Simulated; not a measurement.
Level of theory: DFT PBE, scalar-relativistic, plane waves, PAW. All cells share a 420 eV cutoff and Γ-centred k meshes spaced at most about 0.3 Å⁻¹ (about 0.25 or finer for metals, 2π included). No spin polarisation.

These are static total energies at zero pressure.

Two relaxed structures of Ga3BSb4:

1.

```
CELL_PARAMETERS angstrom
5.97928 0.00000 0.00000
0.00000 5.97928 0.00000
0.00000 0.00000 5.97928
ATOMIC_POSITIONS crystal
Ga 0.50000 0.00000 0.00000
Ga 0.00000 0.00000 0.50000
Ga 0.00000 0.50000 0.00000
B 0.50000 0.50000 0.50000
Sb 0.72953 0.27047 0.72953
Sb 0.72953 0.72953 0.27047
Sb 0.27047 0.27047 0.27047
Sb 0.27047 0.72953 0.72953
```

2.

```
CELL_PARAMETERS angstrom
4.21160 0.00000 0.00000
-2.10580 3.64736 0.00000
0.00000 0.00000 14.01329
ATOMIC_POSITIONS crystal
Ga 0.66667 0.33333 0.26225
Ga 0.66667 0.33333 0.73957
Ga 0.33333 0.66667 0.00076
B 0.33333 0.66667 0.50288
Sb 0.66667 0.33333 0.45411
Sb 0.66667 0.33333 0.93015
Sb 0.33333 0.66667 0.19168
Sb 0.33333 0.66667 0.66839
```

**Question.** Which is lower in energy, and by how much?

**Answer.** Cell 1 is lower, by 46 meV/atom. Cell 1 has Ga and B ordered on zinc blende sites, space group P-43m (No. 215), 26.7 Å³/atom and no gap on its mesh; cell 2 has Ga and B ordered on wurtzite sites, space group P3m1 (No. 156), 26.9 Å³/atom and no gap. Counting Sb atoms around B and Ga (those within 1.25 times the shortest such distance or 1.15 times the sum of covalent radii), cell 1 and cell 2 both have Ga 4, B 4. Even the lower one lies +0.06 eV/atom against the reference forms of the elements (uncorrected), so neither is stable at this level. Both come from invented guesses.

These runs have no spin–orbit coupling, which can matter for Sb. Cells relaxed within their symmetry can be saddle points.
